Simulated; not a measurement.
Theory: DFT PBE, scalar-relativistic, plane waves, PAW. Settings: cutoff 420 eV, Γ-centred meshes spaced at most about 0.3 Å⁻¹, and about 0.25 Å⁻¹ or finer for metals (2π included), Gaussian smearing. No spin polarisation.

All energies are static (0 K, no zero-point motion).

Question: Which of these relaxed structures of ScSi₂O₃ is the lowest in energy?
A.

```xyz
6
Lattice="2.4876 1.4362 3.6891 -2.4876 1.4362 3.6891 0.0000 -2.8725 3.6891" Properties=species:S:1:pos:R:3 pbc="T T T"
Sc    0.0000    0.0000    0.0000
Si    0.0000    0.0000    8.2292
Si    0.0000    0.0000    2.8381
O    -1.2438    0.7181    1.8446
O     1.2438    0.7181    1.8446
O     0.0000   -1.4362    1.8446
```

B.

```xyz
6
Lattice="5.7566 0.0000 0.0000 -2.8783 4.9854 0.0000 0.0000 0.0000 2.8010" Properties=species:S:1:pos:R:3 pbc="T T T"
Sc    0.0000    0.0000    1.4005
Si    0.0000    3.3236    1.4005
Si    2.8783    1.6618    1.4005
O     2.0317    0.0000    1.4005
O    -1.0159    1.7595    1.4005
O     1.8625    3.2259    1.4005
```

Answer: A. The other, B, lies 0.44 eV/atom higher. Forms: A R-3m; B P-62m. Counting O atoms around Sc and Si (those within 1.25 times the shortest such distance or 1.15 times the sum of covalent radii): A has Sc 6, Si 3; B has Sc 3, Si 3. Both come from invented guesses.

In R-3m, P-62m an odd number of electrons in the primitive cell allows no gap without spin; a larger cell or a magnetic state could open one. A magnetic state wasn't ruled out in cells without spin, among them R-3m, P-62m. Cells relaxed within their symmetry can be saddle points. Some candidate types were left out of the draw beforehand, so a known form may be missing.
